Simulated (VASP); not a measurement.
MoBr3:

```
CELL_PARAMETERS angstrom
0.00000 3.35149 5.45029
3.26386 0.00000 5.45029
3.26386 3.35149 0.00000
ATOMIC_POSITIONS crystal
Mo 0.50000 0.50000 0.50000
Br 0.25000 0.25000 0.25000
Br 0.75000 0.75000 0.75000
Br 0.00000 0.00000 0.00000
```

The cell was built by a generator and needn't be a form met in nature.

| Quantity | Value |
| --- | --- |
| Program | VASP 6.6.1 |
| Task | relaxation of cell and atoms |
| Functional | PBE |
| Potentials or basis | VASP PAW PBE potentials, release 64 (Mo_sv, Br) |
| Cutoff | 520 eV |
| k mesh | 4 × 4 × 4 |
| Occupations | gaussian, width 0.15 eV |
| Spin | no spin polarisation |

At the start: pressure -7.7 GPa; volume 29.81 Å³/atom.

Problem. How do energy, volume and symmetry change on relaxing?

Solution. Over 13 steps the energy falls by 467.2 meV/atom and the volume is 21.06 Å³/atom (-29.4 %); space group Fmmm (No. 69, to 0.05 Å).

Step by step:
| step | energy change (eV) | largest force (eV/Å) | pressure (GPa) | volume (Å³) |
| --- | --- | --- | --- | --- |
| 1 | 0.0000 | 0.0000 | -7.67 | 119.24 |
| 2 | -0.9082 | 0.0000 | -3.13 | 96.24 |
| 3 | -0.9917 | 0.0000 | -0.11 | 90.09 |
| 4 | -0.9935 | 0.0000 | 0.31 | 89.05 |
| 5 | -1.1732 | 0.0000 | 0.92 | 87.30 |
| 6 | -1.6821 | 0.0000 | 3.66 | 80.94 |
| 7 | 0.8257 | 0.0000 | 42.72 | 62.75 |
| 8 | -1.7177 | 0.0000 | 5.02 | 79.58 |
| 9 | -1.8315 | 0.0000 | 1.83 | 82.07 |
| 10 | -1.8667 | 0.0000 | -0.46 | 84.65 |
| 11 | -1.8667 | 0.0000 | -0.49 | 84.55 |
| 12 | -1.8665 | 0.0000 | -0.40 | 84.45 |
| 13 | -1.8686 | 0.0000 | -0.11 | 84.22 |

Final structure:
```xyz
4
Lattice="0.0000 3.4298 3.6984 3.3198 0.0000 3.6984 3.3198 3.4298 0.0000" Properties=species:S:1:pos:R:3 pbc="T T T"
Mo    3.3198    3.4298    3.6984
Br    1.6599    1.7149    1.8492
Br    4.9797    5.1448    5.5476
Br    3.3198    3.4298    0.0000
```

Caveat: the k mesh is coarse (spacing up to 0.37 Å⁻¹), so the values aren't converged; the volume moved by over 15 % at a fixed basis, so the end points are rough; an odd number of electrons without spin polarisation forces a metal; a magnetic or distorted state may lie lower.

Cost: the PBE cell relaxation behind this (4 atoms in its input) took 2.1 min of wall time on one MPI rank of Intel Xeon 6975P-C (Granite Rapids). Command: `mpirun -np 1 vasp_std > vasp.out`. The host was shared with other jobs.
